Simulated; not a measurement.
**Structure optimisation: lead, A15**

These are results of DFT, RPBE, plane waves (420 eV) with PAW, scalar-relativistic, not measurements. The PAW files were generated under PBE, with cores re-solved for the functional.

k-point mesh 4×4×4, Fermi-Dirac smearing 0.1 eV, no spin polarisation. Cell and atoms relax.

Starting structure:

```yaml
crystal:
  lattice:
    - [6.2372391575, 0.0, 0.0]
    - [0.0, 6.2372391575, 0.0]
    - [0.0, 0.0, 6.2372391575]
  atoms:
    - { symbol: Pb, position: [0.0, 0.0, 0.0] }
    - { symbol: Pb, position: [0.5, 0.5, 0.5] }
    - { symbol: Pb, position: [0.25, 0.0, 0.5] }
    - { symbol: Pb, position: [0.75, 0.0, 0.5] }
    - { symbol: Pb, position: [0.5, 0.25, 0.0] }
    - { symbol: Pb, position: [0.5, 0.75, 0.0] }
    - { symbol: Pb, position: [0.0, 0.5, 0.25] }
    - { symbol: Pb, position: [0.0, 0.5, 0.75] }
hamiltonian:
  xc: rpbe
  pseudopotentials:
    kind: paw
    paw:
      Pb: "pseudopotentials/Pb.paw"
basis:
  ecutwfc: 420
  fft_grid_basis: typed
kpoints:
  mp_grid: { grid: [4, 4, 4], shift: [0, 0, 0] }
magnetization:
  spin_polarized: false
scf:
  occupations: { method: fermi_dirac, width: 0.1 }
relax:
  max_steps: 60
  f_tol: 0.01
  cell: {}
output:
  write_density: true
  write_potential: true
  elf: true
  volumetric_format: npy
```

Problem. The pressure at the start is 5.4 GPa. By how much does the volume change?

Solution. From 30.33 to 34.27 Å³ per atom, 13.0 %. The final cell has a = 6.497 Å.

Problem. How much energy does the relaxation gain?

Solution. 58.6 meV per atom.

Timing: the RPBE relaxation behind this (8 atoms in its input) took 13 s on 4 threads of Arm Neoverse V1, with a peak memory of 0.78 GiB. Command: `dft run input.yaml --threads 4 --pin off --max-ram 8192MiB --backend cpu --events-out ev --progress --plain --runs-dir out`. The host was shared with other jobs. The program was a development build.
